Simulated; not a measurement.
**Pressure against volume in Ga₂PtS₄**

The structure comes from a proposed guess, relaxed at this level; another structure or a mixture of phases may lie lower.

Theory: DFT PBE, scalar-relativistic, plane waves, PAW. The final run on the 7-atom cell used 420 eV, a Γ-centred 12×12×2 mesh, 0.02 eV smearing and no spin polarisation.

```yaml
crystal:
  lattice:
    - [3.60180, 0.00000, 0.00000]
    - [-1.80090, 3.11925, 0.00000]
    - [0.00000, 0.00000, 15.12291]
  atoms:
    - { symbol: Ga, position: [0.33333, 0.66667, 0.41832] }
    - { symbol: Ga, position: [0.33333, 0.66667, 0.58169] }
    - { symbol: Pt, position: [0.00000, 0.00000, 0.99999] }
    - { symbol: S, position: [0.66667, 0.33333, 0.91973] }
    - { symbol: S, position: [0.33333, 0.66667, 0.08025] }
    - { symbol: S, position: [0.00000, 0.00000, 0.34582] }
    - { symbol: S, position: [0.00000, 0.00000, 0.65419] }
```

The cell was set to several volumes, with shape and atoms relaxed at each where symmetry leaves them free. Pressure is positive in compression, and energies count from the lowest row.

```
row  V (Å³/atom)  P (GPa)  ΔE (meV/atom)  gap on mesh (eV)
  1       21.359     1.43            9.3              1.31
  2       22.088        ?              ?                 ?
  3       22.816     0.40            1.8              1.45
  4       23.544     0.18            0.6              1.49
  5       24.272     0.02            0.1              1.53
  6       25.000    -0.01            0.0              1.56
  7       25.728    -0.04            0.1              1.59
  8       26.699    -0.06            0.4              1.61
```

Question: Find B = −V·ΔP/ΔV from rows 5 and 7 and from rows 1 and 3, and from the two its slope B′ and its value B0 at zero pressure.

Answer: Rows 5 and 7 give −(24.272 + 25.728)/2 × (-0.04 − (0.02))/(25.728 − 24.272) = 1.0 GPa at a mean pressure of -0.01 GPa. Rows 1 and 3 give −(21.359 + 22.816)/2 × (0.40 − (1.43))/(22.816 − 21.359) = 15.6 GPa at a mean pressure of 0.92 GPa. So B′ = (15.6 − 1.0)/(0.92 − (-0.01)) = 15.70 and B0 = 1.0 − 15.70 × (-0.01) = 1.2 GPa. A third-order Birch–Murnaghan fit to all the energies gives B0 = 2.5 GPa and B′ = 29.3.

Question: Estimate the pressure and energy of row 2.

Answer: From row 6, V0 = 25.000 × (1 + (-0.01)/1.2) = 24.792 Å³/atom. Murnaghan's form P = (B0/B′)·[(V0/V)^B′ − 1] gives (1.2/15.70) × [(24.792/22.088)^15.70 − 1] = 0.39 GPa; the computed pressure is 0.78 GPa, so the estimate is off by -0.39 GPa. The work of compression from row 3, with the mean of the two pressures, gives ΔE = 1.8 + (0.39 + 0.40)/2 × (22.816 − 22.088)/160.2 × 1000 = 3.6 meV/atom (1 eV/Å³ = 160.2 GPa); the computed value is 4.4 meV/atom.

Question: Fit the gap against pressure through the other rows and estimate it at the computed pressure of row 2.

Answer: Over the 7 rows the mean pressure is 0.2743 GPa and the mean gap is 1.506 eV. The sums of products of deviations are S_xx = 1.716 and S_xy = -0.3147, so the slope is -0.3147/1.716 = -0.1834 (r = -0.96, rms misfit 0.03 eV). At 0.78 GPa the line gives 1.506 + (-0.1834) × (0.78 − 0.2743) = 1.41 eV. The computed value is 1.38 eV, so the line is off by +0.03 eV, no more than the largest miss among the fitted rows (0.04 eV). The rows follow a line poorly: the gap bends, or the lowest transition changes along the series.

Weakly bound directions are ill-defined at this level, which has no dispersion term. Spin–orbit coupling, which can matter for Pt, is left out. Kohn–Sham gaps at this level usually fall short of measured ones. All volumes keep the k mesh of the relaxed cell. A later test with randomly moved atoms came back to the same energy, though modes that don't fit the test's cell weren't probed.

Wall time of the runs with 7 atoms in the input, where recorded: PBE cell relaxation (2 runs), 16 to 59 s each; PBE fixed-volume relaxation (7 runs), 1.8 to 3 min each. They ran on one thread of Arm Neoverse V1. Launch command: `dft run input.yaml --threads 1 --pin off --max-ram 2560MiB --backend cpu --events-out ev --progress --plain --runs-dir out`. The times give a sense of scale, and aren't a controlled comparison. The hosts were shared, so the times are rough. The program was a development build.
